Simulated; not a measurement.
The calculation used an electronic-structure code, DFT PBE, scalar-relativistic, plane waves, PAW. Settings: cutoff 420 eV, Γ-centred meshes spaced at most about 0.3 Å⁻¹, and about 0.25 Å⁻¹ or finer for metals (2π included), Gaussian smearing. No spin polarisation.

Each guess is relaxed in cell and atoms at zero pressure, on a coarse mesh first where it starts far from rest and then on a converged one. The steps can't lower the symmetry of the start, but it can rise. Energies are static (0 K, no zero-point motion).

Two unrelaxed guesses for ZrTa2C2:

Guess 1.

```
CELL_PARAMETERS angstrom
4.07856 0.00000 0.00000
0.00000 4.07856 0.00000
0.00000 0.00000 5.55424
ATOMIC_POSITIONS crystal
Zr 0.00000 0.00000 0.23090
Ta 0.50000 0.00000 0.82429
Ta 0.00000 0.50000 0.82429
C 0.00000 0.00000 0.83832
C 0.00000 0.00000 0.61597
```

Guess 2.

```
CELL_PARAMETERS angstrom
3.52814 0.00000 0.00000
-1.76407 3.05546 0.00000
0.00000 0.00000 6.25537
ATOMIC_POSITIONS crystal
Zr 0.00000 0.00000 0.00000
Ta 0.33333 0.66667 0.29091
Ta 0.66667 0.33333 0.70909
C 0.33333 0.66667 0.62531
C 0.66667 0.33333 0.37469
```

Task: Which guess leads to the lower structure, and by how much?

Result: Guess 2 ends lower, by 1.14 eV/atom. Guess 1: P4mm at 18.5 Å³/atom → P4/mmm at 19.3 Å³/atom; Guess 2: P-3m1 at 13.5 Å³/atom → P-3m1 at 13.7 Å³/atom. Counting C atoms around Ta and Zr (those within 1.25 times the shortest such distance or 1.15 times the sum of covalent radii), the end of guess 1 has Zr 2, Ta 4 and the end of guess 2 has Zr 6, Ta 3. The end of guess 1 holds C–C pairs (shortest 1.46 Å); in the end of guess 2 the shortest C–C distance is 3.21 Å. End of guess 1. Conventional cell: a = 4.130 Å, c = 5.668 Å. Around Zr lie 2 C at 2.10 Å and 8 Ta at 3.51 Å; around Ta lie 4 C at 2.19 Å, 4 Ta at 2.92 Å and 4 Zr at 3.51 Å; C is surrounded by 1 C at 1.46 Å, 1 Zr at 2.10 Å and 4 Ta at 2.19 Å. End of guess 2. Conventional cell: a = 3.208 Å, c = 7.700 Å. Zr has 6 C at 2.35 Å, 6 Ta at 3.17 Å and 6 Zr at 3.21 Å; Ta is surrounded by 3 C at 2.16 Å, 9 Ta at 3.16–3.21 Å and 3 Zr at 3.17 Å; C is surrounded by 3 Ta at 2.16 Å and 3 Zr at 2.35 Å.

Ends held by symmetry can be saddle points. Neither end is the lowest form computed: that has space group R-3m (No. 166) and lies 98 meV/atom below the better end. These runs have no spin–orbit coupling, which can matter for Ta. Some candidate types were left out of the draw beforehand, so a known form may be missing.
